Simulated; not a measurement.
The calculation used an electronic-structure code, DFT PBE, scalar-relativistic, plane waves, PAW. All cells share a 420 eV cutoff and Γ-centred k meshes spaced at most about 0.3 Å⁻¹ (about 0.25 or finer for metals, 2π included). Collinear spin in cells that started with moments and kept them past the coarse steps, no spin elsewhere.

Temperature and zero-point effects are left out.

Compare these two cells of ZrBr3, each relaxed at this level.

A. (site moments Zr 0.9 μB)

```
Zr Br
1.0
     4.60523    0.00000    0.00000
     0.00000    4.60523    0.00000
     0.00000    0.00000    4.60523
Zr Br
1 3
Direct
  0.00000 0.00000 0.00000
  0.00000 0.50000 0.50000
  0.50000 0.50000 0.00000
  0.50000 0.00000 0.50000
```

B. (site moments Zr 0.8 μB)

```
Zr Br
1.0
    -2.41220    2.41220    3.98473
     2.41220   -2.41220    3.98473
     2.41220    2.41220   -3.98473
Zr Br
1 3
Direct
  0.00000 0.00000 0.00000
  0.75000 0.25000 0.50000
  0.25000 0.75000 0.50000
  0.50000 0.50000 0.00000
```

**Question.** Which is lower in energy, and by how much?

**Answer.** B is lower, by 270 meV/atom. A has space group Pm-3m (No. 221), 24.4 Å³/atom and no gap on its mesh; B has space group I4/mmm (No. 139), 23.2 Å³/atom and no gap. Counting Br atoms around Zr (those within 1.25 times the shortest such distance or 1.15 times the sum of covalent radii; a plus sign parts nearer from farther groups), A has Zr 12 and B has Zr 8+4. The denser one is the lower, and pressure would at first widen the difference. In A, Zr has 12 Br at 3.26 Å; around Br lie 4 Zr at 3.26 Å and 8 Br at 3.26 Å. In B, Zr is surrounded by 8 Br at 3.13 Å, 4 Br at 3.41 Å and 2 Br at 3.98 Å; Br on a site of symmetry -4m2 has 4 Br at 3.13 Å, 4 Zr at 3.13 Å, 4 Br at 3.41 Å and 2 Br at 3.98 Å; Br on a site of symmetry 4/mmm is surrounded by 8 Br at 3.13 Å, 4 Zr at 3.41 Å and 2 Zr at 3.98 Å. Both come from invented guesses. A third cell relaxed alike, in P4/mmm, lies 0.34 eV/atom below the lower of the two.

Another magnetic order may lie lower. Cells relaxed within their symmetry can be saddle points.

Timing: 3 of the runs behind this (PBE cell relaxation; inputs of 4 atoms) needed 3.2 to 12 min of wall time each, on one thread of Intel Xeon at 2.5 GHz (Skylake/Cascade Lake). Launch command: `dft run input.yaml --threads 1 --pin off --max-ram 2560MiB --backend cpu --events-out ev --progress --plain --runs-dir out`. The hosts were shared, so the times are rough. The program was a development build.
